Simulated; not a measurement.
Te2Pd3: stable or not

It was reached by relaxing an invented guess, and it needn't be the stable form of this composition.

Computed with DFT PBE, scalar-relativistic, plane waves, PAW. Cutoff 420 eV, Γ-centred 10×10×6 mesh (5-atom cell), Gaussian smearing of 0.10 eV, no spin polarisation.

Space group P-4m2 (No. 115). a = 3.983 Å, b = 3.983 Å, c = 6.627 Å, α = 90.00°, β = 90.00°, γ = 90.00°
```csv
atom,site,symmetry,x,y,z
Te,2g,2mm.,0.5000,0.0000,0.2811
Pd,1a,-4m2,0.0000,0.0000,0.0000
Pd,2g,2mm.,0.5000,0.0000,0.6983
```

The zero of energy is the elements' standard structures at the same level; no fitted shifts are applied.

Task: These tests were run: energy against the elements; random kick, then relaxation without symmetry; phonons at Γ. What do they show?

Result:

```tsv
test	result
energy against the elements	−0.27 eV/atom
random kick, then relaxation without symmetry	returns
phonons at Γ	lowest optical mode 48 cm⁻¹
```

It fails none of these tests. Other phases of the system weren't compared here, so this isn't yet thermodynamic stability. Phonons away from Γ weren't computed.

Spin–orbit coupling, which can matter for Te, is left out. The reference form of Te is held partly by dispersion forces, which this level lacks. The kick test ran on a coarse mesh. The run for the phonons used a 10×10×6 k mesh and Fermi–Dirac smearing of 0.15 eV.

Wall times, where recorded: PBE single point (2 runs, 5 atoms), 5.4 to 22 s each; PBE cell relaxation (5 atoms), 62 s; PBE phonon run, 8.3 min. They ran on one thread of Intel Xeon Platinum 8488C (Sapphire Rapids). Each time covers all that its run computed. The hosts were shared, so the times are rough. The program was a development build.
